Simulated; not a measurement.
Polymorphs of Sn₃TeN₄

Computed with DFT PBE, scalar-relativistic, plane waves, PAW. Settings: cutoff 420 eV, Γ-centred meshes spaced at most about 0.3 Å⁻¹, and about 0.25 Å⁻¹ or finer for metals (2π included), Gaussian smearing. No spin polarisation.

The zero of energy is the elements' standard structures at the same level (N₂ as a molecule); no fitted shifts are applied. The references include grey tin.

Temperature and zero-point effects are left out. The comparison covers the computed candidates alone. No dispersion correction is applied, so the spacing and binding between layers, chains or molecules are poorly described (Pmmm), and this can change margins and order among such cells. These runs have no spin–orbit coupling, which can matter for Te. The reference form of Te is held partly by dispersion forces, which this level lacks.

Invented guesses were relaxed alike, and ends that match in structure were merged. ΔE counts from the first row. Coordination counts N or Te atoms around Sn (for each partner element, those within 1.25 times its shortest distance or 1.15 times the sum of covalent radii, where it is the nearest in units of that sum or under 1.3; the shortest distance is added where it is long for a bond; a slash parts the counts of unlike sites). The ends were matched against large subsets of the Crystallography Open Database and the Materials Project, so a missing match doesn't prove that a structure is unreported.

```csv
#,reached from,type and space group,atoms,Å³/atom,coordination,ΔE (meV/atom),gap on mesh (eV),in databases
1,random cell,C2/m (No. 12),8,25.1,Sn 2/4 from 2.7 Å,0,0.00,no match
2,random cell,Pmmm (No. 47),8,44.9,Sn 4 from 3.3 Å/8 from 4.6 Å/16 from 5.4 Å,95,0.00,no match
3,MnCd3Te4 type (Pmm2),Pmm2 (No. 25),8,18.6,Sn 4/6,281,0.00,no match
```

The lowest: Space group C2/m (No. 12), monoclinic, a = 9.628 Å, b = 8.469 Å, c = 6.348 Å, β = 129.2°. Sn on a site of symmetry -1 is surrounded by 2 N at 2.67 Å, 2 Sn at 3.21 Å and 2 Te at 3.27 Å; Sn on a site of symmetry 2/m has 2 Te at 3.17 Å and 4 Sn at 3.21 Å; Te is surrounded by 6 Sn at 3.17–3.27 Å; N is surrounded by 1 N at 1.13 Å and 1 Sn at 2.67 Å. Its energy over the elements is +0.29 eV/atom. The separate elements lie lower, so it is unstable against them. An observed structure of this formula, if there is one, may be missing.

Space group C2/m (No. 12). a = 9.628 Å, b = 8.469 Å, c = 6.348 Å, α = 90.00°, β = 129.24°, γ = 90.00°
| atom | site | symmetry | x | y | z |
| --- | --- | --- | --- | --- | --- |
| Sn | 4e | -1 | 0.2500 | 0.7500 | 0.0000 |
| Sn | 2b | 2/m | 0.0000 | 0.5000 | 0.0000 |
| Te | 2d | 2/m | 0.0000 | 0.5000 | 0.5000 |
| N | 8j | 1 | 0.9597 | 0.0666 | 0.7130 |

The second: Space group Pmmm (No. 47), orthorhombic, a = 3.795 Å, b = 5.441 Å, c = 17.380 Å. Sn on its first site has 2 Sn at 2.72 Å; Sn on its second site is surrounded by 4 Te at 3.32 Å and 2 Sn at 3.80 Å; Te is surrounded by 4 Sn at 3.32 Å and 2 Te at 3.80 Å; around N lies 1 N at 1.10 Å; 1 more site not described. Counting N or Te atoms around Sn, the first has Sn 2/4 from 2.7 Å and the second has Sn 4 from 3.3 Å/8 from 4.6 Å/16 from 5.4 Å. The first and the second both hold N–N pairs as short as in free N₂ molecules. Cells relaxed within their symmetry can be saddle points. Some candidate types were left out of the draw beforehand, so a known form may be missing.
